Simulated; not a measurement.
Thermal properties of Y₃ScO₆ from its phonons

These are results of DFT PBE, scalar-relativistic, plane waves, PAW, not measurements. Plane waves to 420 eV; Γ-centred k mesh 6×6×6; fixed occupations. No spin polarisation. Phonons by linear response, acoustic sum rule imposed.

Relaxed structure:
```cif
data_structure
_symmetry_space_group_name_H-M 'R3:H'
_symmetry_Int_Tables_number 146
_cell_length_a 5.6953
_cell_length_b 5.6953
_cell_length_c 14.9230
_cell_angle_alpha 90.000
_cell_angle_beta 90.000
_cell_angle_gamma 120.000
_cell_volume 419.20
loop_
_atom_site_label
_atom_site_type_symbol
_atom_site_symmetry_multiplicity
_atom_site_Wyckoff_symbol
_atom_site_fract_x
_atom_site_fract_y
_atom_site_fract_z
_atom_site_occupancy
Y1 Y 3 a 0.00000 0.00000 0.14128 1
Y2 Y 3 a 0.33333 0.66667 0.02545 1
Y3 Y 3 a 0.66667 0.33333 0.19455 1
Sc1 Sc 3 a 0.33333 0.66667 0.31311 1
O1 O 9 b 0.02547 0.71058 0.25035 1
O2 O 9 b 0.94914 0.32576 0.08040 1
```

The cell was found from a structure generator's guess, not taken from experiment.

Force constants from linear response on a 2×2×2 q mesh, interpolated to a fine mesh.

(1) Give the zero-point energy per atom.

(2) How large are the vibrational entropy and heat capacity at 300 K?

(3) Tabulate them against temperature.

Answers

(1) 57.4 meV.

(2) S = 2.50 k_B and C_V = 2.46 k_B per atom, 82 % of the Dulong–Petit value.

(3)
| T (K) | F_vib (meV/atom) | S (k_B/atom) | C_V (k_B/atom) |
| --- | --- | --- | --- |
| 100 | 55.9 | 0.54 | 1.00 |
| 200 | 46.7 | 1.59 | 2.01 |
| 300 | 28.9 | 2.50 | 2.46 |
| 400 | 4.1 | 3.24 | 2.67 |
| 500 | -26.5 | 3.85 | 2.78 |
| 600 | -61.9 | 4.36 | 2.84 |
| 700 | -101.4 | 4.80 | 2.88 |
| 800 | -144.5 | 5.19 | 2.91 |
| 900 | -190.7 | 5.53 | 2.93 |
| 1000 | -239.7 | 5.84 | 2.94 |

Timing: the PBE phonon run behind this took 42 min of wall time on 4 threads of Intel Xeon at 2.7 GHz, with a peak memory of 3.3 GiB. Launch command: `dft run input.yaml --threads 4 --pin off --max-ram 8192MiB --backend cpu --events-out ev --progress --plain --runs-dir out`. The host was shared with other jobs. The program was a development build.
